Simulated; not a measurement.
RbCl (rocksalt structure)

Level of theory: DFT, r²SCAN, scalar-relativistic, no spin polarisation; plane waves to 500 eV with PAW datasets, 6×6×6 k-mesh, Gaussian smearing of 0.05 eV; PAW files: the program's generated set soft_2.

```xyz
2
Lattice="0.0000 3.3069 3.3069 3.3069 0.0000 3.3069 3.3069 3.3069 0.0000" Properties=species:S:1:pos:R:3 pbc="T T T"
Rb    3.3069    3.3069    3.3069
Cl    0.0000    0.0000    0.0000
```

The start was a prototype's sites filled with these elements; the Crystallography Open Database holds the compound in this structure.

The cell is relaxed to zero pressure at this level.

The cell has space group Fm-3m (read at 0.01 Å). In it the stress is 0.01, 0.01, 0.01, 0.00, 0.00, 0.00 GPa and the largest force component 0.000 eV/Å. Each change below starts from this cell, without further relaxation. Stress is in GPa, positive in compression, in the order xx, yy, zz, yz, xz, xy; energies are counted from the cell above.

Task: What happens when atom 2 (Cl) is moved by 0.12 Å along y?

Result: The energy changes by 9.4 meV per cell, and the force on it along the shift is -0.160 eV/Å (−F/u = 1.33 eV/Å²). Stress: -0.01, 0.30, -0.01, 0.00, 0.00, 0.00.
```tsv
atom	Fx (eV/Å)	Fy	Fz
Rb1	0.000	0.160	0.000
Cl2	0.000	-0.160	0.000
```
In a harmonic crystal the energy would rise by −½F·u = ½ × 1.33 × 0.12² eV = 9.6 meV, which matches.

Task: What stress follows from an engineering strain of 1 % in yz, atoms carried along?

Result: 0.01, 0.01, 0.01, -0.05, 0.00, 0.00 GPa; the energy changes by 0.1 meV per cell.
The change of the stress over the strain gives a clamped-atom stiffness of about 4.8 GPa for this component.

Task: All atoms and the cell are disturbed at random:
```
CELL_PARAMETERS angstrom
0.01805 3.28507 3.35471
3.25687 0.04464 3.32812
3.31103 3.31264 -0.00953
ATOMIC_POSITIONS crystal
Rb 0.49707 0.50954 0.49086
Cl 0.00293 0.99046 0.00914
```
Give the energy change, the stress and the forces.

Result: 8.9 meV per cell; stress 0.40, 0.53, -0.32, 0.00, 0.05, -0.10 GPa.
| atom | Fx (eV/Å) | Fy | Fz |
| --- | --- | --- | --- |
| Rb1 | 0.001 | 0.118 | -0.044 |
| Cl2 | -0.001 | -0.118 | 0.044 |

Run times: 4 timed runs behind this (r2SCAN single point; inputs of 2 atoms) needed 3.7 to 13 s of wall time each, on 2 threads of Arm Neoverse V1. Launch command: `dft run input.yaml --threads 2 --pin off --max-ram 2662MiB --backend cpu --events-out ev --progress --plain --runs-dir out`. The hosts were shared, so the times are rough. The program was a development build.
